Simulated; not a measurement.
TaNO at a changed volume: 17O NMR of the central transition

Cell: a COD entry, relaxed with PBE at fixed cell and then changed (volume scaled by 1.01).

Space group P2_1/c (No. 14); a = 5.0066, b = 5.0668, c = 5.2173 Å, β = 99.80°.

```csv
site,Wyckoff,site symmetry,x,y,z
Ta,4e,1,0.2938,0.0457,0.2159
N,4e,1,0.4429,0.7559,0.4798
O,4e,1,0.0621,0.3258,0.3467
```

One atom of each set is listed.

All values are calculated (DFT, PBE, plane waves and PAW (field gradients read without the response of the frozen cores, which leaves them typically 4 to 6 % off), scalar-relativistic, 420 eV cutoff, Γ-centred 4×4×4 k-points, Fermi–Dirac smearing 0.02 eV), not measured.

17O has I = 5/2 and Q = -25.58 mb (Pyykkö 2018); at 14.1 T its Larmor frequency is ν₀ = 81.4 MHz. Only the quadrupole interaction is simulated: positions count from each site's isotropic chemical shift, and J coupling is left out, as are shift anisotropy and dipolar coupling, which fast spinning averages.

**Question.** Simulate the second-order pattern (fast magic-angle spinning, Gaussian broadening 0.04 kHz) of site O (3 Ta at 2.02–2.17 Å).

**Answer.** The calculation gives C_Q = 1.93 MHz and η = 0.87, so ν_Q = 0.289 MHz and the centre of gravity lies at -4.23 ppm (-0.344 kHz).

(offset (kHz), height): (-0.8151, 0), (-0.7874, 2), (-0.7596, 7), (-0.7318, 13), (-0.7040, 18), (-0.6763, 20), (-0.6485, 20), (-0.6207, 21), (-0.5930, 23), (-0.5652, 24), (-0.5374, 26), (-0.5096, 28), (-0.4819, 30), (-0.4541, 39), (-0.4263, 67), (-0.3985, 97), (-0.3708, 100), (-0.3430, 94), (-0.3152, 75), (-0.2875, 60), (-0.2597, 52), (-0.2319, 47), (-0.2041, 43), (-0.1764, 39), (-0.1486, 37), (-0.1208, 34), (-0.0930, 33), (-0.0653, 31), (-0.0375, 29), (-0.0097, 19), (0.0181, 4), (0.0458, 0)

Without spin–orbit coupling the gradients at and beside Ta can be off by some per cent, at some sites by more.

The run behind this (12 atoms in its input) took 14 s of wall time on one thread of Intel Xeon Platinum 8375C (Ice Lake), with a peak memory of 0.52 GiB. Launch command: `dft run input.yaml --threads 1 --pin off --max-ram 3072MiB --backend cpu --events-out ev --progress --plain --runs-dir out`. The host was shared with other jobs. The program was a development build.
